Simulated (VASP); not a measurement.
# MgB2 (P6_3/mmc) in VASP: further runs, part 2 of 2

VASP 6.6.1. The steps go on from the part before.

## 3. Relaxation of cell and atoms, PBE (species swapped into the Dy2Tl type (P6_3/mmc, No. 194))

The input, INCAR:

```
SYSTEM = MgB2
ALGO = Fast
EDIFF = 1E-6
EDIFFG = -0.01
ENCUT = 600
GGA = PE
IBRION = 2
ISIF = 3
ISMEAR = 0
LASPH = .True.
LCHARG = .False.
LREAL = .False.
LWAVE = .False.
NELM = 60
NSW = 100
PREC = Accurate
SIGMA = 0.1
```

The input, KPOINTS:

```
k-points
0
Gamma
  12 12 8
  0 0 0
```

The input, POSCAR:

```
MgB2
1.0
    3.8632103300      0.0000000000      0.0000000000
   -1.9316051700      3.3456382900      0.0000000000
    0.0000000000      0.0000000000      4.8477790600
Mg B
2 4
Direct
    0.3333333300      0.6666666700      0.2500000000
    0.6666666700      0.3333333300      0.7500000000
    0.0000000000      0.0000000000      0.0000000000
    0.0000000000      0.0000000000      0.5000000000
    0.3333333300      0.6666666700      0.7500000000
    0.6666666700      0.3333333300      0.2500000000
```

Potentials or basis: VASP PAW PBE potentials, release 64 (Mg, B).

The run is started by

```bash
> cat potpaw_PBE.64/Mg/POTCAR potpaw_PBE.64/B/POTCAR > POTCAR
> mpirun -np 1 vasp_std > vasp.out
```

OUTCAR:

```text
SYSTEM = MgB2
   EDIFF = 1E-6
   EDIFFG = -0.01
   ENCUT = 600
   GGA = PE
   IBRION = 2
   ISIF = 3
   ISMEAR = 0
   LASPH = .True.
   LREAL = .False.
   NELM = 60
   NSW = 100
   PREC = Accurate

 ion  position               nearest neighbor table
   1  0.333  0.667  0.250-   6 2.23   6 2.23   6 2.23   5 2.42   5 2.42   3 2.54   4 2.54   4 2.54
                             3 2.54   4 2.54   3 2.54   2 3.29   2 3.29   2 3.29   2 3.29   2 3.29
   2  0.667  0.333  0.750-   5 2.23   5 2.23   5 2.23   6 2.42   6 2.42   3 2.54   4 2.54   3 2.54
                             4 2.54   3 2.54   4 2.54   1 3.29   1 3.29   1 3.29   1 3.29   1 3.29
   3  0.000  0.000  0.000-   1 2.54   2 2.54   2 2.54   1 2.54   2 2.54   1 2.54
   4  0.000  0.000  0.500-   1 2.54   2 2.54   2 2.54   1 2.54   2 2.54   1 2.54
   5  0.333  0.667  0.750-   2 2.23   2 2.23   2 2.23   1 2.42   1 2.42
   6  0.667  0.333  0.250-   1 2.23   1 2.23   1 2.23   2 2.42   2 2.42

  LATTYP: Found a hexagonal cell.
 ALAT       =     3.8632103300
 C/A-ratio  =     1.2548576562

  Lattice vectors:

 A1 = (   3.8632103300,   0.0000000000,   0.0000000000)
 A2 = (  -1.9316051700,   3.3456382900,   0.0000000000)
 A3 = (   0.0000000000,   0.0000000000,   4.8477790600)

Analysis of symmetry for initial positions (statically):
=====================================================================
 Subroutine PRICEL returns:
 Original cell was already a primitive cell.

 Routine SETGRP: Setting up the symmetry group for a
 hexagonal supercell.

 Subroutine GETGRP returns: Found 24 space group operations
[... 423 lines left out ...]
  ext. energy  EPLUGINS =         0.00000000
  ---------------------------------------------------
  free energy    TOTEN  =       -21.43049371 eV

  energy without entropy =      -21.42326094  energy(sigma->0) =      -21.42687733

 E-fermi :   5.4297     XC(G=0): -10.8829

 val. band max:        5.4033303695   @ k =   0.3333   0.0833   0.0000
 cond. band min:       5.4403151190   @ k =   0.4167   0.0833   0.0000
 fundamental gap:      0.0369847495
 Fermi energy:         5.4297178609

 k-point     1 :       0.0000    0.0000    0.0000
  band No.  band energies     occupation
      1      -6.9629      2.00000
      2      -1.4038      2.00000
      3      -0.8321      2.00000
      4       2.6670      2.00000
      5       2.6670      2.00000
      6       3.4376      2.00000
      7       3.9972      2.00000
      8       3.9972      2.00000
      9       4.9250      2.00000
     10       7.5573      0.00000
     11       7.5573      0.00000
     12       7.5988      0.00000
[... 331 lines left out ...]
 k-point    24 :       0.3333    0.0000    0.1250
  band No.  band energies     occupation
      1      -5.6716      2.00000
      2      -2.1992      2.00000
      3      -1.1876      2.00000
      4       1.0471      2.00000
      5       1.1408      2.00000
      6       1.5506      2.00000
      7       3.6771      2.00000
      8       5.3006      1.93214
      9       5.8595      0.00000
     10       6.4842      0.00000
     11       7.4587      0.00000
     12       7.6064      0.00000

 [... further k-points ...]

------------------------ aborting loop because EDIFF is reached ----------------------------------------

  FORCE on cell =-STRESS in cart. coord.  units (eV):
  Direction    XX          YY          ZZ          XY          YZ          ZX
  --------------------------------------------------------------------------------------
  -------------------------------------------------------------------------------------
  Total       -0.0293763     -0.0293763      0.0207378      0.0000000      0.0000000      0.0000000
  in kB       -0.7552558     -0.7552558      0.5331625      0.0000000      0.0000000      0.0000000
  external PRESSURE =      -0.3257830 kB  Pullay stress =       0.0000000 kB
[... 21 lines left out ...]
  FREE ENERGIE OF THE ION-ELECTRON SYSTEM (eV)
  ---------------------------------------------------
  free  energy   TOTEN  =       -21.4304937064 eV

  energy  without entropy=      -21.4232609437  energy(sigma->0) =      -21.42687733

 reached required accuracy - stopping structural energy minimisation
```

OSZICAR:

```text
N       E                     dE             d eps       ncg     rms          rms(c)
DAV:   1     0.314907118374E+02    0.31491E+02   -0.72401E+03  2280   0.129E+03
DAV:   2    -0.187717641288E+02   -0.50262E+02   -0.45862E+02  2832   0.165E+02
DAV:   3    -0.217261932018E+02   -0.29544E+01   -0.27518E+01  3328   0.343E+01
[... 55 lines left out ...]
RMM:   2    -0.214308761489E+02    0.10473E-02   -0.25559E-03  2280   0.395E-01    0.128E-01
RMM:   3    -0.214304814803E+02    0.39467E-03   -0.14789E-03  2285   0.253E-01    0.165E-02
RMM:   4    -0.214304939853E+02   -0.12505E-04   -0.18099E-04  2398   0.852E-02    0.835E-03
RMM:   5    -0.214304932313E+02    0.75398E-06   -0.24116E-05  2365   0.284E-02    0.104E-03
RMM:   6    -0.214304937064E+02   -0.47517E-06   -0.41120E-06  1728   0.101E-02
   7 F= -.21430494E+02 E0= -.21426877E+02  d E =-.161861E-01
```

It took 2.9 min on 1 thread of Intel Xeon Platinum 8559C (Emerald Rapids), shared host; peak memory 0.26 GiB.

What came out:

```yaml
Free_energy: -21.4305 eV
Relaxed_volume: 10.39 Å³/atom
Relaxed_cell: a = 3.959 Å, b = 3.959 Å, c = 4.592 Å, α = 90.00°, β = 90.00°, γ = 120.00°
Space_group_after_relaxing_to_0.05_Å: P6_3/mmc (No. 194)
Energy_gained_by_relaxing: 10.0 meV/atom
Ionic_steps: 7
Pressure_after_relaxing: 0.0 GPa
Band_gap_on_the_k_mesh: none (metal or under the smearing width)
```

The path:
```
step  energy change (eV)  largest force (eV/Å)  pressure (GPa)  volume (Å³)
   1              0.0000                0.0000           -1.38        62.66
   2             -0.0129                0.0000           -0.26        61.84
   3             -0.0219                0.0000            1.81        60.58
   4             -0.0302                0.0000            1.99        60.55
   5             -0.0441                0.0000            2.75        60.43
   6             -0.0565                0.0000            1.31        61.37
   7             -0.0603                0.0000           -0.03        62.32
```

Final structure:
```
Mg B
1.0
     3.95874    0.00000    0.00000
    -1.97937    3.42837    0.00000
     0.00000    0.00000    4.59166
Mg B
2 4
Cartesian
  0.0000 2.2856 1.1479
  1.9794 1.1428 3.4437
  0.0000 0.0000 4.5917
  3.9587 0.0000 2.2958
  0.0000 2.2856 3.4437
  1.9794 1.1428 1.1479
```

Levels at points of the mesh, in eV from the Fermi level:
| k point | band 4 | band 5 | band 6 | band 7 | band 8 | band 9 | band 10 | band 11 | band 12 |
| --- | --- | --- | --- | --- | --- | --- | --- | --- | --- |
| (0.00, 0.00, 0.00) | -2.76 | -2.76 | -1.99 | -1.43 | -1.43 | -0.50 | 2.13 | 2.13 | 2.17 |
| (0.50, 0.00, 0.00) | -4.71 | -4.66 | -3.77 | -3.68 | 0.10 | 0.90 | 1.07 | 1.09 | 1.61 |
| (0.00, 0.00, 0.50) | -1.71 | -1.71 | -1.71 | -1.34 | -1.34 | -0.63 | -0.63 | 1.18 | 1.18 |
| (0.50, 0.00, 0.50) | -7.65 | -3.17 | -3.17 | -2.10 | -2.10 | 2.21 | 2.21 | 3.61 | 3.61 |

## 4. Single point, PBE (species swapped into the Dy2Tl type (P6_3/mmc, No. 194))

The input, INCAR:

```
PREC = Accurate
ENCUT = 520
EDIFF = 1E-6
ISMEAR = 0
SIGMA = 0.1
LREAL = False
LASPH = True
NELM = 60
ALGO = Normal
ISIF = 2
LWAVE = False
LCHARG = False
GGA = PE
NBANDS = 17
```

The input, KPOINTS:

```
regular mesh
0
Gamma
  6 6 4
```

POSCAR is that of step 3.

The run is started by

```bash
> cat potpaw_PBE.64/Mg/POTCAR potpaw_PBE.64/B/POTCAR > POTCAR
> mpirun -np 1 vasp_std > vasp.out
```

Run time: 20 s. Hardware: 1 thread of Intel Xeon Platinum 8559C (Emerald Rapids), shared host; peak memory 0.18 GiB.

The run converged. Its results:

| Property | Result |
| --- | --- |
| Free energy | -21.4002 eV |
| Pressure | -1.3 GPa |
| Band gap on the k mesh | none (metal or under the smearing width) |

Stress tensor (GPa, compression positive):
```
-0.05  0.00  0.00
 0.00 -0.05  0.00
 0.00  0.00 -3.66
```

Levels at points of the mesh, in eV from the Fermi level:
| k point | band 5 | band 6 | band 7 | band 8 | band 9 | band 10 | band 11 | band 12 |
| --- | --- | --- | --- | --- | --- | --- | --- | --- |
| (0.00, 0.00, 0.00) | -2.43 | -1.21 | -1.12 | -1.12 | 0.19 | 1.89 | 1.89 | 2.28 |
| (0.50, 0.00, 0.00) | -4.37 | -4.30 | -3.96 | 0.11 | 0.63 | 0.79 | 1.17 | 1.82 |
| (0.00, 0.00, 0.50) | -1.53 | -1.53 | -1.45 | -1.45 | -0.36 | -0.36 | 1.40 | 1.40 |
| (0.50, 0.00, 0.50) | -3.04 | -3.04 | -1.80 | -1.80 | 1.36 | 1.36 | 3.34 | 3.34 |

## 5. Single point, PBE

The input, INCAR:

```
SYSTEM = MgB2
ALGO     = Fast           ! electronic algorithm
EDIFF    = 1E-7           ! SCF threshold, eV
ENCUT    = 520            ! plane-wave cutoff, eV
GGA      = PE             ! functional
ISIF     = 2              ! what is computed and relaxed
ISMEAR   = 0              ! smearing method
LASPH    = .TRUE.         ! aspherical terms in the spheres
LCHARG   = .FALSE.        ! write CHGCAR
LREAL    = .FALSE.        ! projectors in reciprocal space
LWAVE    = .FALSE.        ! write WAVECAR
NBANDS   = 17             ! bands
NELM     = 60             ! most SCF steps
PREC     = Accurate       ! precision mode
SIGMA    = 0.1            ! smearing width, eV
```

The input, KPOINTS:

```
k-points
0
G
  12 12 8
  0 0 0
```

The input, POSCAR:

```
MgB2
1.0
    3.9597119002      0.0000000030      0.0000000000
   -1.9798559527      3.4292110957      0.0000000000
    0.0000000000      0.0000000000      4.5928144396
Mg B
2 4
Direct
    0.3333333333      0.6666666667      0.2500000000
    0.6666666667      0.3333333333      0.7500000000
    0.0000000000      0.0000000000      0.0000000000
    0.0000000000      0.0000000000      0.5000000000
    0.3333333333      0.6666666667      0.7500000000
    0.6666666667      0.3333333333      0.2500000000
```

The run is started by

```bash
> cat potpaw_PBE.64/Mg/POTCAR potpaw_PBE.64/B/POTCAR > POTCAR
> mpirun -np 1 vasp_std > vasp.out
```

Wall time 68 s (1 thread of Intel Xeon Platinum 8559C (Emerald Rapids), shared host); peak memory 0.23 GiB.

Results (log left out):

```yaml
Free_energy: -21.4283 eV
Pressure: -0.1 GPa
Band_gap_on_the_k_mesh: none (metal or under the smearing width)
```

Stress tensor (GPa, compression positive):
```
-0.13  0.00  0.00
 0.00 -0.13  0.00
 0.00  0.00 -0.04
```

Levels at points of the mesh, in eV from the Fermi level:
```csv
k point,band 4,band 5,band 6,band 7,band 8,band 9,band 10,band 11,band 12,band 13
"(0.00, 0.00, 0.00)",-2.76,-2.76,-1.99,-1.43,-1.43,-0.51,2.13,2.13,2.17,3.17
"(0.50, 0.00, 0.00)",-4.71,-4.65,-3.77,-3.67,0.10,0.90,1.07,1.09,1.61,4.68
"(0.00, 0.00, 0.50)",-1.71,-1.71,-1.71,-1.34,-1.34,-0.63,-0.63,1.18,1.18,1.18
"(0.50, 0.00, 0.50)",-7.64,-3.16,-3.16,-2.10,-2.10,2.21,2.21,3.61,3.61,4.65
```

## 6. Relaxation of cell and atoms, PBE

This run uses another cell than the first one, of 10.44 Å³/atom, 1.005 times its volume.

The input, INCAR:

```
SYSTEM = MgB2
  PREC = Accurate
  ENCUT = 600
  EDIFF = 1E-7
  ISMEAR = 0
  SIGMA = 0.1
  LREAL = .False.
  LASPH = .True.
  NELM = 80
  ALGO = Fast
  ISIF = 3
  LWAVE = .False.
  LCHARG = .False.
  GGA = PE
  IBRION = 2
  NSW = 100
  EDIFFG = -0.01
```

The input, KPOINTS:

```
regular mesh
0
Gamma
  12 12 8
  0 0 0
```

The input, POSCAR:

```
MgB2
1.0
    3.8632103300      0.0000000000      0.0000000000
   -1.9316051700      3.3456382900      0.0000000000
    0.0000000000      0.0000000000      4.8477790600
Mg B
2 4
Direct
    0.3333333300      0.6666666700      0.2500000000
    0.6666666700      0.3333333300      0.7500000000
    0.0000000000      0.0000000000      0.0000000000
    0.0000000000      0.0000000000      0.5000000000
    0.3333333300      0.6666666700      0.7500000000
    0.6666666700      0.3333333300      0.2500000000
```

Potentials or basis: VASP PAW PBE potentials, release 64 (Mg, B).

The run is started by

```bash
> cat potpaw_PBE.64/Mg/POTCAR potpaw_PBE.64/B/POTCAR > POTCAR
> mpirun -np 1 vasp_std > vasp.out
```

It took 3.4 min on 1 thread of Intel Xeon Platinum 8559C (Emerald Rapids), shared host; peak memory 0.26 GiB.

The run converged. Its results:

| Item | Value |
| --- | --- |
| Free energy | -21.4305 eV |
| Relaxed volume | 10.39 Å³/atom |
| Relaxed cell | a = 3.960 Å, b = 3.960 Å, c = 4.591 Å, α = 90.00°, β = 90.00°, γ = 120.00° |
| Space group after relaxing (to 0.05 Å) | P6_3/mmc (No. 194) |
| Energy gained by relaxing | 10.0 meV/atom |
| Ionic steps | 7 |
| Pressure after relaxing | 0.0 GPa |
| Band gap on the k mesh | none (metal or under the smearing width) |

Stress tensor (GPa, compression positive):
```
-0.10  0.00  0.00
 0.00 -0.10  0.00
 0.00  0.00  0.07
```

Step by step:
| step | energy change (eV) | largest force (eV/Å) | pressure (GPa) | volume (Å³) |
| --- | --- | --- | --- | --- |
| 1 | 0.0000 | 0.0000 | -1.39 | 62.66 |
| 2 | -0.0129 | 0.0000 | -0.26 | 61.84 |
| 3 | -0.0218 | 0.0000 | 1.85 | 60.56 |
| 4 | -0.0300 | 0.0000 | 2.03 | 60.52 |
| 5 | -0.0434 | 0.0000 | 2.81 | 60.39 |
| 6 | -0.0562 | 0.0000 | 1.38 | 61.33 |
| 7 | -0.0603 | 0.0000 | -0.04 | 62.33 |

Final structure:
```
CELL_PARAMETERS angstrom
3.95957 0.00000 0.00000
-1.97978 3.42909 0.00000
0.00000 0.00000 4.59062
ATOMIC_POSITIONS crystal
Mg 0.33333 0.66667 0.25000
Mg 0.66667 0.33333 0.75000
B 0.00000 0.00000 0.00000
B 0.00000 0.00000 0.50000
B 0.33333 0.66667 0.75000
B 0.66667 0.33333 0.25000
```

Levels at points of the mesh, in eV from the Fermi level:
| k point | band 5 | band 6 | band 7 | band 8 | band 9 | band 10 | band 11 | band 12 |
| --- | --- | --- | --- | --- | --- | --- | --- | --- |
| (0.00, 0.00, 0.00) | -2.76 | -2.00 | -1.43 | -1.43 | -0.51 | 2.13 | 2.13 | 2.17 |
| (0.50, 0.00, 0.00) | -4.66 | -3.76 | -3.67 | 0.10 | 0.91 | 1.07 | 1.09 | 1.61 |
| (0.00, 0.00, 0.50) | -1.71 | -1.71 | -1.34 | -1.34 | -0.63 | -0.63 | 1.18 | 1.18 |
| (0.50, 0.00, 0.50) | -3.16 | -3.16 | -2.10 | -2.10 | 2.21 | 2.21 | 3.61 | 3.61 |

## 7. Overview

```tsv
task	cell	k mesh	cutoff (eV)	gap on the mesh (eV)	pressure (GPa)	relaxed volume (Å³/atom)
single point	species swapped into the Dy2Tl type (P6_3/mmc, No. 194)	12 × 12 × 8	520	none	-0.1	-
relaxation of cell and atoms	relaxed from: species swapped into the Dy2Tl type (P6_3/mmc, No. 194)	12 × 12 × 8	600	none	0.0	10.39
single point	species swapped into the Dy2Tl type (P6_3/mmc, No. 194)	6 × 6 × 4	520	none	-1.3	-
single point	P6_3/mmc, 10.39 Å³/atom	12 × 12 × 8	520	none	-0.1	-
relaxation of cell and atoms	relaxed	12 × 12 × 8	600	none	0.0	10.39
```

Alike in all rows: level PBE; potentials or basis VASP PAW PBE potentials, release 64 (Mg, B); no spin polarisation; smearing gaussian 0.1 eV.

Total energies depend on the potentials used, so only differences within one code and one set of settings carry meaning.
